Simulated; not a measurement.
# A decomposition energy, worked out: BaBi3

Computed with an electronic-structure code, DFT PBE, scalar-relativistic, plane waves, PAW. All cells share a 420 eV cutoff and Γ-centred k meshes spaced at most about 0.3 Å⁻¹ (about 0.25 or finer for metals, 2π included). No spin polarisation.

Energies over the elements count from the elements' standard structures at the same level, with no fitted energy shifts.

These are static total energies at zero pressure. Spin–orbit coupling, which can matter for Bi, is left out.

A trial structure of BaBi3 (reached from: 4-, 6-connected net of one element, guests in its cages; relaxed: space group P4/mmm (No. 123), a = 6.540 Å, c = 3.456 Å) has a formation energy of -0.365 eV/atom. At its composition the lowest mixture among the elements and 5 reference phases computed alike (others may be missing) consists of these:

| phase | source | ΔE_f (eV/atom) |
| --- | --- | --- |
| Bi (solid) | element | 0.000 |
| Ba2Bi3 (Immm) | COD | -0.791 |

Question: Write the balanced decomposition and find its energy per atom, per formula unit and per mole of formula units.

Answer: Balancing Ba and Bi gives 2 BaBi3 → 3 Bi + Ba2Bi3. The left side holds 8 atoms, and the products take 3/8 (Bi) and 5/8 (Ba2Bi3) of them. The mixture therefore lies at 3/8 × (0.000) + 5/8 × (-0.791) = -0.494 eV/atom. The reaction energy is -0.494 − (-0.365) = -0.129 eV/atom. Times 4 atoms that is -0.516 eV per BaBi3, and times 96.485 it is -50 kJ per mole of BaBi3. Decomposition is downhill, so the trial structure is unstable against this mixture.
